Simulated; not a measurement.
## Guessed and relaxed cells of Zr3H

The guess for Zr3H was proposed by analogy with related compounds (P6_322, No. 182). Its size is a guess.

start:

Space group P6_322 (No. 182). a = 5.600 Å, b = 5.600 Å, c = 5.150 Å, α = 90.00°, β = 90.00°, γ = 120.00°
```csv
atom,site,symmetry,x,y,z
Zr,6g,.2.,0.6667,0.6667,0.0000
H,2c,3.2,0.3333,0.6667,0.2500
```

All numbers below come from an electronic-structure code, DFT PBE, scalar-relativistic, plane waves, PAW. Cutoff 420 eV, Gaussian smearing, Γ-centred meshes. Cell and atoms relax first on a coarse mesh, the cell is then made exact in the group found at 0.06 to 0.08 Å, and last on a converged mesh; the steps can't lower the symmetry of their start. No spin polarisation.

end:

Space group P6_322 (No. 182). a = 5.616 Å, b = 5.616 Å, c = 5.236 Å, α = 90.00°, β = 90.00°, γ = 120.00°
| atom | site | symmetry | x | y | z |
| --- | --- | --- | --- | --- | --- |
| Zr | 6g | .2. | 0.6705 | 0.6705 | 0.0000 |
| H | 2c | 3.2 | 0.3333 | 0.6667 | 0.2500 |

The symmetry stays P6_322 (No. 182). The volume per atom grows by 2.3 %, from 17.5 to 17.9 Å³. The shortest distance goes from 2.27 Å (Zr–H) to 2.29 Å (Zr–H).

```json
{
  "Volume per atom": "17.88 Å³",
  "Density": "6.38 g/cm³",
  "Energy over the elements": "−0.11 eV/atom",
  "Gap on the 6×6×6 mesh of the 8-atom cell": "0 eV (a metal)"
}
```

The zero of energy is the elements' standard structures at the same level (H₂ as a molecule); no fitted shifts are applied.

The last run used Gaussian smearing of 0.10 eV. With hydrogen, zero-point motion can shift formation energies by some tens of meV/atom. A later test with randomly moved atoms led to a structure 14 meV/atom lower, so this end is a saddle point or a shallow minimum. Another cell of the same search, in Cmc2_1, lies 37 meV/atom lower, so this cell isn't the stable form at this level.

Wall time of the runs with 8 atoms in the input, where recorded: PBE single point, 25 s; PBE cell relaxation (3 runs), 13 s to 2.2 min each. They ran on one thread of Intel Xeon 6975P-C (Granite Rapids). Launch command: `dft run input.yaml --threads 1 --pin off --max-ram 2560MiB --backend cpu --events-out ev --progress --plain --runs-dir out`. The times give a sense of scale, and aren't a controlled comparison. The hosts were shared, and the program was a development build.
